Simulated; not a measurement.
# MnCl$_{2}$ in the program, relaxation

input.yaml:

```yaml
crystal:
  lattice:
    - [1.78629495, 3.09395304, 0.0]
    - [-1.78629495, 3.09395304, 0.0]
    - [0.0, -2.06263234, 5.82678067]
  atoms:
    - { symbol: Cl, position: [0.273, 0.273, 0.819] }
    - { symbol: Cl, position: [0.727, 0.727, 0.181] }
    - { symbol: Mn, position: [0.0, 0.0, 0.0], spin: 4.5, spin_axis: [0.5, 0.86603, 0.0] }
kpoints:
  mp_grid: { grid: [6, 6, 6], shift: [0, 0, 0] }
magnetization:
  noncollinear: true
  spin_orbit: true
scf:
  occupations: { method: methfessel_paxton, width: 0.2357 }
  lower_state_search: "off"
hamiltonian:
  pseudopotentials: { kind: paw_fr }
  xc: lda
basis:
  ecutwfc: 420
  fft_grid_basis: typed
relax:
  max_steps: 40
  cell: { p_target: 0.0 }
  f_tol: 0.03
output:
  forces: true
  stress: true
  eigenvalues: true
  bader: true
  populations: true
  elf: true
  write_potential: true
  volumetric_format: npy
  dos:
    e_range: [-12, 8]
    de: 0.05
    projected: { site_lists: { Cl: [Cl], Mn: [Mn] } }
    method: { smearing: { sigma: 0.1, scheme: gaussian } }
checkpoint:
  read: saved_state
```

Run with:

```bash
dft run input.yaml --threads 2 --pin off --max-ram 2560MiB --backend cpu --events-out ev --progress --plain --runs-dir out
```

Origin of the cell: a known structure type with other elements, at an estimated volume, so it need not be a known compound.

The saved state is a converged single point of the same cell, with its larger moments on Mn3 (non-collinear).

Steps («new basis» is an SCF on plane waves selected anew at the same cell):

```csv
step,ΔF (meV/atom),max force component (eV/Å),P (GPa),volume (Å³),SCF iterations,step was
1,0.0,2.916,14.97,64.41,9,accepted
2,-255.5,0.876,4.02,65.06,8,accepted
3,-285.3,0.090,0.57,64.58,6,accepted
4,-287.1,0.036,0.17,64.21,6,accepted
5,-288.8,0.025,-0.08,62.54,6,accepted
6,-288.9,0.005,0.03,62.78,6,accepted
7,-288.8,0.005,0.03,62.78,7,new basis
```

Step 1, with forces in eV/Å:

```xyz
3
Lattice="1.786 3.094 0.000 -1.786 3.094 0.000 0.000 -2.063 5.827" Properties=species:S:1:pos:R:3:forces:R:3 pbc="T T T" step=1
Cl    0.000    0.000    4.772    0.000    0.000   -2.916
Cl    0.000    4.125    1.055    0.000    0.000    2.916
Mn    0.000    0.000    0.000    0.000    0.000    0.000
```

Step 2, with forces in eV/Å:

```xyz
3
Lattice="1.786 3.093 0.000 -1.786 3.093 0.000 0.000 -2.062 5.888" Properties=species:S:1:pos:R:3:forces:R:3 pbc="T T T" step=2
Cl    0.000    0.000    4.625    0.000    0.000   -0.876
Cl    0.000    4.125    1.262    0.000    0.000    0.876
Mn    0.000    0.000    0.000    0.000    0.000    0.000
```

Step 3, with forces in eV/Å:

```xyz
3
Lattice="1.770 3.066 0.000 -1.770 3.066 0.000 0.000 -2.044 5.950" Properties=species:S:1:pos:R:3:forces:R:3 pbc="T T T" step=3
Cl    0.000    0.000    4.573    0.000    0.000   -0.090
Cl    0.000    4.088    1.377    0.000    0.000    0.090
Mn    0.000    0.000    0.000    0.000    0.000    0.000
```

Step 4, with forces in eV/Å:

```xyz
3
Lattice="1.777 3.077 0.000 -1.777 3.077 0.000 0.000 -2.051 5.873" Properties=species:S:1:pos:R:3:forces:R:3 pbc="T T T" step=4
Cl    0.000    0.000    4.496    0.000    0.000   -0.036
Cl    0.000    4.103    1.377    0.000    0.000    0.036
Mn    0.000    0.000    0.000    0.000    0.000    0.000
```

Step 5, with forces in eV/Å:

```xyz
3
Lattice="1.789 3.099 0.000 -1.789 3.099 0.000 0.000 -2.066 5.639" Properties=species:S:1:pos:R:3:forces:R:3 pbc="T T T" step=5
Cl    0.000    0.000    4.273    0.000    0.000    0.025
Cl    0.000    4.132    1.366    0.000    0.000   -0.025
Mn    0.000    0.000    0.000    0.000    0.000    0.000
```

Step 7, with forces in eV/Å:

```xyz
3
Lattice="1.787 3.096 0.000 -1.787 3.096 0.000 0.000 -2.064 5.673" Properties=species:S:1:pos:R:3:forces:R:3 pbc="T T T" step=7
Cl    0.000    0.000    4.307    0.000    0.000   -0.005
Cl    0.000    4.128    1.365    0.000    0.000    0.005
Mn    0.000    0.000    0.000    0.000    0.000    0.000
```

| Quantity | Value |
| --- | --- |
| Free energy lowered by | 288.8 meV/atom |
| Volume change | -2.52 % |
| Final pressure | 0.03 GPa |
| Relaxation steps listed | 7 |
| Total moment | 5.00 μB |

Caveats: the magnetic state was chosen at the start cell and may not be the lowest after relaxing; the relaxation held the start's symmetry, so the end may be a saddle point; wide smearing.

It ran for 410 s of wall time on 2 CPU thread(s) of a shared host, from a saved density.
